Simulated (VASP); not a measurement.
# LaSb in VASP: one cell, several levels of theory, part 2 of 2

The system is LaSb, a lower-symmetry cell derived from the zincblende prototype, a generated structure that needn't be the ground state.

VASP 6.6.1, plane waves, PAW.

## Step 3: Single point with r2SCAN

INCAR reads:

```
ENCUT = 520.000000
SIGMA = 0.010000
EDIFF = 1.00e-07
ALGO = Normal
METAGGA = R2SCAN
PREC = Accurate
IBRION = -1
ISIF = 2
ISMEAR = 0
NBANDS = 15
NELM = 120
NSW = 0
LASPH = .TRUE.
LCHARG = .FALSE.
LWAVE = .FALSE.
LREAL = .FALSE.
```

KPOINTS reads:

```
KPOINTS created by Atomic Simulation Environment
0
Gamma
6 6 6
0 0 0
```

KPOINTS_OPT reads:

```
special points
6
Reciprocal
0.0000000000 0.0000000000 0.0000000000 1
-0.5000000000 -0.5000000000 0.0000000000 1
-0.3750000000 -0.3750000000 0.2500000000 1
-0.3750000000 0.0000000000 0.3750000000 1
0.0000000000 0.0000000000 0.5000000000 1
-0.5000000000 -0.2500000000 0.2500000000 1
```

POSCAR reads:

```
La Sb
 1.0000000000000000
     0.0974708620000000    3.7344433241999999    3.7344433241999999
     3.7344433241999999    0.0974708620000000    3.7344433241999999
     3.7344433241999999    3.7344433241999999    0.0974708620000000
 La  Sb
   1   1
Cartesian
  0.0192094404570477  0.0192094404570477  0.0192094404570477
  1.8723799371429515  1.8723799371429515  1.8723799371429515
```

Launch:

```console
$ mpirun -np 1 vasp_std
```

Standard output, without the iteration lines:

```text
POSCAR found type information on POSCAR LaSb
 POSCAR found :  2 types and       2 ions
 -----------------------------------------------------------------------------
|                                                                             |
|                                                                             |
|     You enforced a specific xc type in the INCAR file but a different       |
|     I HOPE YOU KNOW WHAT YOU ARE DOING!                                     |
|                                                                             |
 -----------------------------------------------------------------------------

 LDA part: xc-table for (None), standard interpolation
 POSCAR, INCAR and KPOINTS ok, starting setup
 FFT: planning ... GRIDC
 FFT: planning ... GRID_SOFT
 FFT: planning ... GRID
 WAVECAR not read
 entering main loop
 Start KPOINTS_OPT (optional k-point list driver)
k-point batch [1-6\6]
```

OSZICAR:

```text
N       E                     dE             d eps       ncg     rms          rms(c)
DAV:   1     0.965327938023E+02    0.96533E+02   -0.52919E+03   960   0.110E+03
DAV:   2    -0.432533033939E+02   -0.13979E+03   -0.13064E+03  1270   0.182E+02
DAV:   3    -0.605067957861E+02   -0.17253E+02   -0.17029E+02  1457   0.107E+02
DAV:   4    -0.613962220910E+02   -0.88943E+00   -0.88603E+00  1861   0.198E+01
DAV:   5    -0.614327040425E+02   -0.36482E-01   -0.36471E-01  1259   0.364E+00    0.355E+00
DAV:   6    -0.573362536466E+02    0.40965E+01   -0.13221E+00  1307   0.666E+00    0.258E+00
DAV:   7    -0.573863159149E+02   -0.50062E-01   -0.18267E+00  1760   0.704E+00    0.139E+00
DAV:   8    -0.573506810902E+02    0.35635E-01   -0.18460E-01  1662   0.266E+00    0.869E-01
DAV:   9    -0.573612193716E+02   -0.10538E-01   -0.81947E-02  1912   0.201E+00    0.259E-01
DAV:  10    -0.573599355995E+02    0.12838E-02   -0.62805E-03  1749   0.701E-01    0.161E-01
DAV:  11    -0.573600959554E+02   -0.16036E-03   -0.50094E-03  1906   0.579E-01    0.699E-02
DAV:  12    -0.573601038959E+02   -0.79405E-05   -0.75162E-04  1787   0.271E-01    0.278E-02
DAV:  13    -0.573601033553E+02    0.54058E-06   -0.92636E-05  1771   0.856E-02    0.583E-03
DAV:  14    -0.573601048808E+02   -0.15255E-05   -0.12895E-05  1540   0.235E-02    0.194E-03
DAV:  15    -0.573601056339E+02   -0.75311E-06   -0.12473E-06  1627   0.835E-03    0.820E-04
DAV:  16    -0.573601056056E+02    0.28326E-07   -0.17413E-07  1282   0.247E-03
   1 F= -.57360106E+02 E0= -.57360106E+02  d E =-.338639E-83
       N       E                     dE             ncg
DAV:   1     0.130699794203E+04   -0.21067E+04      180
DAV:   2     0.465506884793E+03   -0.84149E+03      236
DAV:   3     0.376083246904E+03   -0.89424E+02      261
DAV:   4     0.370875104237E+03   -0.52081E+01      353
DAV:   5     0.370786929926E+03   -0.88174E-01      222
DAV:   6     0.370775933284E+03   -0.10997E-01      353
DAV:   7     0.370775629068E+03   -0.30422E-03      238
DAV:   8     0.370775576567E+03   -0.52501E-04      346
DAV:   9     0.370775575431E+03   -0.11362E-05      236
DAV:  10     0.370775575306E+03   -0.12475E-06      297
DAV:  11     0.370775575299E+03   -0.71935E-08      195
```

OUTCAR, selected sections:

```text
k-points           NKPTS =     32   k-points in BZ     NKDIM =     32   number of bands    NBANDS=     15

   NELECT =      16.0000    total number of electrons

   dimension x,y,z NGX =    40 NGY =   40 NGZ =   40
   dimension x,y,z NGXF=    80 NGYF=   80 NGZF=   80

  energy-cutoff  :      520.00
  volume of cell :      100.08
      direct lattice vectors                 reciprocal lattice vectors
     0.097470862  3.734443324  3.734443324    -0.139247980  0.135705985  0.135705985
     3.734443324  0.097470862  3.734443324     0.135705985 -0.139247980  0.135705985
     3.734443324  3.734443324  0.097470862     0.135705985  0.135705985 -0.139247980

 k-points in reciprocal lattice and weights: KPOINTS created by Atomic Simulation Env
   0.00000000  0.00000000  0.00000000       0.005
   0.16666667 -0.00000000 -0.00000000       0.028
   0.33333333  0.00000000 -0.00000000       0.028
   0.50000000  0.00000000  0.00000000       0.014
   0.16666667  0.16666667 -0.00000000       0.028
   0.33333333  0.16666667 -0.00000000       0.056
   0.50000000  0.16666667  0.00000000       0.056
  -0.33333333  0.16666667 -0.00000000       0.056
[... 24 more k-points ...]

 E-fermi :   3.0397

 k-point     1 :       0.0000    0.0000    0.0000
  band No.  band energies     occupation
      1     -30.8309      2.00000
      2     -14.0345      2.00000
      3     -14.0345      2.00000
      4     -14.0335      2.00000
      5      -5.0569      2.00000
      6       1.9299      2.00000
      7       2.0754      2.00000
      8       2.0754      2.00000
      9       4.8897      0.00000
     10       5.4418      0.00000
     11       5.4540      0.00000
     12       5.4540      0.00000
     13       5.5331      0.00000
     14       5.5331      0.00000
     15       5.5396      0.00000

 k-point     2 :       0.1667   -0.0000   -0.0000
  band No.  band energies     occupation
      1     -30.8298      2.00000
      2     -14.0623      2.00000
      3     -14.0385      2.00000
      4     -14.0367      2.00000
      5      -4.9522      2.00000
      6       1.8558      2.00000
      7       2.0481      2.00000
      8       2.1511      2.00000
      9       5.1293      0.00000
     10       5.3681      0.00000
     11       5.4000      0.00000
     12       5.4427      0.00000
     13       5.5081      0.00000
     14       5.5095      0.00000
     15       5.5352      0.00000

 k-point     3 :       0.3333    0.0000   -0.0000
  band No.  band energies     occupation
      1     -30.8277      2.00000
      2     -14.1167      2.00000
      3     -14.0464      2.00000
      4     -14.0432      2.00000
      5      -4.7459      2.00000
      6       1.7183      2.00000
      7       2.2179      2.00000
      8       2.2821      2.00000
      9       5.2691      0.00000
     10       5.3106      0.00000
     11       5.3599      0.00000
     12       5.4178      0.00000
     13       5.5064      0.00000
     14       5.5100      0.00000
     15       5.5375      0.00000

 k-point     4 :       0.5000    0.0000    0.0000
  band No.  band energies     occupation
      1     -30.8266      2.00000
      2     -14.1434      2.00000
      3     -14.0503      2.00000
      4     -14.0465      2.00000
      5      -4.6450      2.00000
      6       1.7585      2.00000
      7       2.2932      2.00000
      8       2.3339      2.00000
      9       5.2623      0.00000
     10       5.3391      0.00000
     11       5.3616      0.00000
     12       5.3764      0.00000
     13       5.5105      0.00000
     14       5.5146      0.00000
     15       5.5386      0.00000

 k-point     5 :       0.1667    0.1667   -0.0000
  band No.  band energies     occupation
      1     -30.8295      2.00000
      2     -14.0634      2.00000
      3     -14.0426      2.00000
      4     -14.0419      2.00000
      5      -4.9175      2.00000
      6       1.7136      2.00000
      7       2.1465      2.00000
      8       2.2321      2.00000
      9       5.0960      0.00000
     10       5.2317      0.00000
     11       5.4607      0.00000
     12       5.4614      0.00000
     13       5.4689      0.00000
     14       5.5431      0.00000
     15       5.5495      0.00000

 k-point     6 :       0.3333    0.1667   -0.0000
  band No.  band energies     occupation
      1     -30.8278      2.00000
      2     -14.1035      2.00000
      3     -14.0520      2.00000
      4     -14.0493      2.00000
      5      -4.7445      2.00000
      6       1.6062      2.00000
      7       2.3117      2.00000
      8       2.3433      2.00000
      9       4.9773      0.00000
     10       5.3237      0.00000
     11       5.4057      0.00000
     12       5.4557      0.00000
     13       5.4829      0.00000
     14       5.5293      0.00000
     15       5.5507      0.00000

 k-point     7 :       0.5000    0.1667    0.0000
  band No.  band energies     occupation
      1     -30.8263      2.00000
      2     -14.1358      2.00000
      3     -14.0628      2.00000
      4     -14.0520      2.00000
      5      -4.6086      2.00000
      6       1.7785      2.00000
      7       2.2579      2.00000
      8       2.4275      2.00000
      9       5.0458      0.00000
     10       5.3360      0.00000
     11       5.3675      0.00000
     12       5.4211      0.00000
     13       5.4944      0.00000
     14       5.5206      0.00000
     15       5.5543      0.00000

 k-point     8 :      -0.3333    0.1667   -0.0000
  band No.  band energies     occupation
      1     -30.8266      2.00000
      2     -14.1293      2.00000
      3     -14.0641      2.00000
      4     -14.0471      2.00000
      5      -4.6421      2.00000
      6       1.8069      2.00000
      7       2.1945      2.00000
      8       2.3608      2.00000
      9       5.1830      0.00000
     10       5.2482      0.00000
     11       5.3923      0.00000
     12       5.4202      0.00000
     13       5.5030      0.00000
     14       5.5090      0.00000
     15       5.5602      0.00000

 k-point     9 :      -0.1667    0.1667    0.0000
  band No.  band energies     occupation
      1     -30.8284      2.00000
      2     -14.0929      2.00000
      3     -14.0517      2.00000
      4     -14.0395      2.00000
      5      -4.8130      2.00000
      6       1.7258      2.00000
      7       2.1664      2.00000
      8       2.2353      2.00000
      9       5.1972      0.00000
     10       5.2535      0.00000
     11       5.3749      0.00000
     12       5.4573      0.00000
     13       5.4918      0.00000
     14       5.5119      0.00000
     15       5.5596      0.00000

 k-point    10 :       0.3333    0.3333    0.0000
  band No.  band energies     occupation
      1     -30.8268      2.00000
      2     -14.1197      2.00000
      3     -14.0588      2.00000
      4     -14.0586      2.00000
      5      -4.6401      2.00000
      6       1.3857      2.00000
      7       2.5504      2.00000
      8       2.6312      2.00000
      9       4.5964      0.00000
     10       5.3608      0.00000
     11       5.4179      0.00000
     12       5.4664      0.00000
     13       5.4716      0.00000
     14       5.5486      0.00000
     15       5.5741      0.00000

 k-point    11 :       0.5000    0.3333   -0.0000
  band No.  band energies     occupation
      1     -30.8258      2.00000
      2     -14.1368      2.00000
      3     -14.0721      2.00000
      4     -14.0621      2.00000
      5      -4.5377      2.00000
      6       1.4792      2.00000
      7       2.6216      2.00000
      8       2.6999      2.00000
      9       4.5890      0.00000
     10       5.3295      0.00000
     11       5.3913      0.00000
     12       5.4551      0.00000
     13       5.4667      0.00000
     14       5.5370      0.00000
     15       5.5738      0.00000

 k-point    12 :      -0.3333    0.3333    0.0000
  band No.  band energies     occupation
      1     -30.8257      2.00000
      2     -14.1329      2.00000
      3     -14.0836      2.00000
      4     -14.0563      2.00000
      5      -4.5384      2.00000
      6       1.8313      2.00000
      7       2.2441      2.00000
      8       2.5847      2.00000
      9       4.6740      0.00000
     10       5.3088      0.00000
     11       5.3918      0.00000
     12       5.4432      0.00000
     13       5.4851      0.00000
     14       5.5213      0.00000
     15       5.5780      0.00000

[... the tables of k-points 13 to 32 left out ...]

  Total       -0.8117674     -0.8117674     -0.8117674     -0.1226506     -0.1226506     -0.1226506
  in kB      -12.9949712    -12.9949712    -12.9949712     -1.9634200     -1.9634200     -1.9634200
  external PRESSURE =     -12.9949712 kB  Pullay stress =       0.0000000 kB

 POSITION                                       TOTAL-FORCE (eV/Angst)
 -----------------------------------------------------------------------------------
      0.01921      0.01921      0.01921         0.001515      0.001515      0.001515
      1.87238      1.87238      1.87238        -0.001515     -0.001515     -0.001515
 -----------------------------------------------------------------------------------
    total drift:                               -0.000029     -0.000029     -0.000029

  FREE ENERGIE OF THE ION-ELECTRON SYSTEM (eV)
  ---------------------------------------------------
  free  energy   TOTEN  =       -57.3601056056 eV

  energy  without entropy=      -57.3601056056  energy(sigma->0) =      -57.36010561
```

Hardware: 1 MPI rank of Intel Xeon 6975P-C, shared host.

The levels at the points of KPOINTS_OPT are read from vasprun.xml.

Near the gap, in eV above the top of the last filled band v; c is the band after it:

```csv
point,v−1,v,c,c+1
Γ,-0.83,-0.83,1.99,2.54
X,-0.08,0.00,1.62,2.41
U,-0.45,-0.17,1.60,2.45
K,-0.42,-0.22,1.62,2.45
L,-0.61,-0.57,2.36,2.43
W,-0.89,-0.02,1.55,2.39
```

The r2SCAN gap is 1.55 eV and indirect (X to W), with 1.57 eV as the least direct one. Pressure: -1.30 GPa; the forces vanish within 0.01 eV/Å.

## Step 4: What came out

The summary covers parts 1 to 2.

| level | gap (eV) | pressure (GPa) | unnamed code: gap (eV) | unnamed code: pressure (GPa) |
| --- | --- | --- | --- | --- |
| PBE | 1.32 | -1.15 | 1.33 | -1.13 |
| r2SCAN | 1.55 | -1.30 | 1.55 | -1.28 |

The gap spans 1.32 eV (PBE) to 1.55 eV (r2SCAN). Spin-orbit coupling is left out, though the cell holds La (Z = 57); in an element this heavy it can shift bands and gaps by tenths of an eV. The two programs agree on the gap within 0.02 eV, far less than the spread between functionals. Datasets and cutoffs are each program's own. VASP's cell holds 16 valence electrons and the unnamed code's 26.

Wall times with 2 atoms in the input: PBE single point, 32 s; r2SCAN single point, 1.9 min. They ran on one MPI rank of Intel Xeon 6975P-C. The times give a sense of scale, and aren't a controlled comparison. The machines were shared with other jobs.
